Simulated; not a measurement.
Method: DFT PBE, scalar-relativistic, plane waves, PAW. All cells share a 420 eV cutoff and Γ-centred k meshes spaced at most about 0.3 Å⁻¹ (about 0.25 or finer for metals, 2π included). No spin polarisation in the final relaxations.

Each of these unrelaxed guesses is relaxed in cell and atoms within its symmetry. A guess keeps its type if space group and coordination stay and the shape of the cell changes little (axis ratios within about 15 %, angles within 6°); the volume may change.

1. PdI4

```cif
data_structure
_symmetry_space_group_name_H-M 'P-43m'
_symmetry_Int_Tables_number 215
_cell_length_a 5.9887
_cell_length_b 5.9887
_cell_length_c 5.9887
_cell_angle_alpha 90.000
_cell_angle_beta 90.000
_cell_angle_gamma 90.000
_cell_volume 214.78
loop_
_atom_site_label
_atom_site_type_symbol
_atom_site_symmetry_multiplicity
_atom_site_Wyckoff_symbol
_atom_site_fract_x
_atom_site_fract_y
_atom_site_fract_z
_atom_site_occupancy
Pd1 Pd 1 a 0.00000 0.00000 0.00000 1
I1 I 4 e 0.25000 0.25000 0.25000 1
```

2. BaH

```cif
data_structure
_symmetry_space_group_name_H-M 'P6_3/mmc'
_symmetry_Int_Tables_number 194
_cell_length_a 3.8511
_cell_length_b 3.8511
_cell_length_c 12.9777
_cell_angle_alpha 90.000
_cell_angle_beta 90.000
_cell_angle_gamma 120.000
_cell_volume 166.68
loop_
_atom_site_label
_atom_site_type_symbol
_atom_site_symmetry_multiplicity
_atom_site_Wyckoff_symbol
_atom_site_fract_x
_atom_site_fract_y
_atom_site_fract_z
_atom_site_occupancy
Ba1 Ba 2 a 0.00000 0.00000 0.00000 1
Ba2 Ba 2 d 0.33333 0.66667 0.75000 1
H1 H 4 f 0.33333 0.66667 0.12500 1
```

3. Ge3P4

```cif
data_structure
_symmetry_space_group_name_H-M 'P4/mmm'
_symmetry_Int_Tables_number 123
_cell_length_a 4.3013
_cell_length_b 4.3013
_cell_length_c 7.6550
_cell_angle_alpha 90.000
_cell_angle_beta 90.000
_cell_angle_gamma 90.000
_cell_volume 141.63
loop_
_atom_site_label
_atom_site_type_symbol
_atom_site_symmetry_multiplicity
_atom_site_Wyckoff_symbol
_atom_site_fract_x
_atom_site_fract_y
_atom_site_fract_z
_atom_site_occupancy
Ge1 Ge 2 f 0.00000 0.50000 0.00000 1
Ge2 Ge 1 b 0.00000 0.00000 0.50000 1
P1 P 2 e 0.00000 0.50000 0.50000 1
P2 P 1 c 0.50000 0.50000 0.00000 1
P3 P 1 d 0.50000 0.50000 0.50000 1
```

4. SiBBr

```cif
data_structure
_symmetry_space_group_name_H-M 'P-3m1'
_symmetry_Int_Tables_number 164
_cell_length_a 3.0654
_cell_length_b 3.0654
_cell_length_c 12.6964
_cell_angle_alpha 90.000
_cell_angle_beta 90.000
_cell_angle_gamma 120.000
_cell_volume 103.32
loop_
_atom_site_label
_atom_site_type_symbol
_atom_site_symmetry_multiplicity
_atom_site_Wyckoff_symbol
_atom_site_fract_x
_atom_site_fract_y
_atom_site_fract_z
_atom_site_occupancy
Si1 Si 2 d 0.33333 0.66667 0.25625 1
B1 B 2 d 0.33333 0.66667 0.87475 1
Br1 Br 2 d 0.66667 0.33333 0.36984 1
```

Q: Which keep their type?

A: Guesses 1 and 2 keep their type.

```json
{"guess": "1", "kept": "yes", "start group": "P-43m", "end group": "P-43m", "V start (Å³/atom)": "43.0", "V end": "36.5", "b/a and c/a, end over start": "1.00, 1.00", "nearest neighbours start": "I 1, Pd 4", "nearest neighbours end": "I 1, Pd 4"}
{"guess": "2", "kept": "yes", "start group": "P6_3/mmc", "end group": "P6_3/mmc", "V start (Å³/atom)": "20.8", "V end": "25.2", "b/a and c/a, end over start": "1.00, 0.93", "nearest neighbours start": "Ba 6, H 6", "nearest neighbours end": "Ba 6, H 6"}
{"guess": "3", "kept": "no", "start group": "P4/mmm", "end group": "Pm-3m", "V start (Å³/atom)": "20.2", "V end": "18.6", "b/a and c/a, end over start": "-", "nearest neighbours start": "Ge 2/4, P 4", "nearest neighbours end": "Ge 4, P 6"}
{"guess": "4", "kept": "no", "start group": "P-3m1", "end group": "P-3m1", "V start (Å³/atom)": "17.2", "V end": "18.4", "b/a and c/a, end over start": "1.00, 0.70", "nearest neighbours start": "B 3, Br 3, Si 6", "nearest neighbours end": "B 5, Br 1, Si 4"}
```

Neighbours count within 15 % of an atom's shortest distance; end groups are read at 0.02 Å (0.05 Å in metals).

Weakly bound directions are ill-defined at this level, which has no dispersion term (PdI4 P-43m, SiBBr P-3m1). These runs have no spin–orbit coupling, which can matter for I. A magnetic state wasn't ruled out in cells without spin, among them PdI4 P-43m. Cells relaxed within their symmetry can be saddle points; a later kick test found a lower structure for SiBBr P-3m1.

In counts of neighbours, a slash parts the counts of unlike sites.

Timing: 4 of the runs behind this (PBE cell relaxation; inputs of 5 to 8 atoms) took 35 to 82 s of wall time each, on one thread of various AMD EPYC, Arm Neoverse and Intel Xeon processors. Launch command: `dft run input.yaml --threads 1 --pin off --max-ram 2048MiB --backend cpu --events-out ev --progress --plain --runs-dir out`. The hosts were shared, so the times are rough. The program was a development build.
